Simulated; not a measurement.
GaB3Sb4 as one 8-atom ordering (I-42m) on the zincblende lattice, relaxed with r2SCAN. It is tetragonal, I-42m (No. 121); conventional cell a = 5.481 Å, c = 10.896 Å, 20.46 Å³ an atom. B is surrounded by 4 Sb at 2.33 Å; Sb is surrounded by 3 B at 2.28–2.33 Å and 1 Ga at 2.55 Å; B is surrounded by 4 Sb at 2.28 Å; Ga is surrounded by 4 Sb at 2.55 Å.

```cif
data_structure
_symmetry_space_group_name_H-M 'I-42m'
_symmetry_Int_Tables_number 121
_cell_length_a 5.4807
_cell_length_b 5.4807
_cell_length_c 10.8957
_cell_angle_alpha 90.000
_cell_angle_beta 90.000
_cell_angle_gamma 90.000
_cell_volume 327.28
loop_
_atom_site_label
_atom_site_type_symbol
_atom_site_symmetry_multiplicity
_atom_site_Wyckoff_symbol
_atom_site_fract_x
_atom_site_fract_y
_atom_site_fract_z
_atom_site_occupancy
B1 B 4 d 0.00000 0.50000 0.25000 1
Sb1 Sb 8 i 0.22832 0.77168 0.36771 1
B2 B 2 b 0.50000 0.50000 0.00000 1
Ga1 Ga 2 a 0.00000 0.00000 0.00000 1
```

3 runs of the program on this cell differ in the functional (and in the settings that go with it). Levels are in eV from each run's valence top; v1 is the last filled band, c1 the first empty one.

Run A, mean stress -0.9 GPa (compression positive):
```tsv
point	v4	v3	v2	v1	c1	c2
Γ	-3.67	-0.14	0.00	0.00	0.83	1.52
X	-1.95	-1.78	-1.24	-1.16	1.48	1.98
P	-2.30	-2.21	-1.29	-1.29	2.32	2.32
N	-3.53	-2.68	-1.96	-1.67	2.91	3.09
M	-2.98	-2.98	-1.90	-1.90	0.80	1.43
S	-3.11	-2.93	-1.59	-1.56	1.38	2.71
```

Run B, mean stress -1.0 GPa (compression positive):
```tsv
point	v4	v3	v2	v1	c1	c2
Γ	-3.74	-0.14	0.00	0.00	1.46	2.16
X	-1.99	-1.81	-1.27	-1.19	2.11	2.60
P	-2.35	-2.25	-1.32	-1.32	2.97	2.97
N	-3.60	-2.74	-2.01	-1.71	3.56	3.75
M	-3.04	-3.04	-1.94	-1.94	1.42	2.06
S	-3.17	-2.99	-1.63	-1.59	2.00	3.36
```

Run C, mean stress +1.5 GPa (compression positive):
```tsv
point	v4	v3	v2	v1	c1	c2
Γ	-3.35	-0.14	0.00	0.00	0.34	0.97
X	-1.78	-1.63	-1.12	-1.05	0.86	1.29
P	-2.12	-2.03	-1.17	-1.17	1.65	1.65
N	-3.24	-2.46	-1.81	-1.55	2.27	2.42
M	-2.74	-2.74	-1.73	-1.73	0.30	0.95
S	-2.85	-2.67	-1.47	-1.43	0.88	2.06
```

**Question.** Match the runs to PBE, HSE06, PBE0.

**Answer.** A is HSE06, B is PBE0, C is PBE. In order of the gap: PBE 0.30, HSE06 0.80, PBE0 1.42 eV.

No spin polarisation. The prototype was imposed, so other structures may be more stable.

No spin-orbit coupling is included; it can move band edges with weight on the heavy atoms by tenths of an eV.

The stress of a hybrid is loosely converged in these runs.

The meshes of the hybrids are coarse, so their gaps aren't converged to the digits shown.

Wall times with 8 atoms in the input: PBE band structure, 13 s; PBE relaxation, 31 s; r2SCAN relaxation, 55 s; HSE06 single point, 3.2 min; PBE0 single point, 3.5 min. They ran on 4 threads of Intel Xeon Platinum 8259CL (Skylake/Cascade Lake). Launch command: `dft run input.yaml --threads 4 --pin off --max-ram 6451MiB --backend cpu --events-out ev --progress --plain --runs-dir out`. Each time covers all that its run computed. The hosts were shared, so the times are rough. The program was a development build.
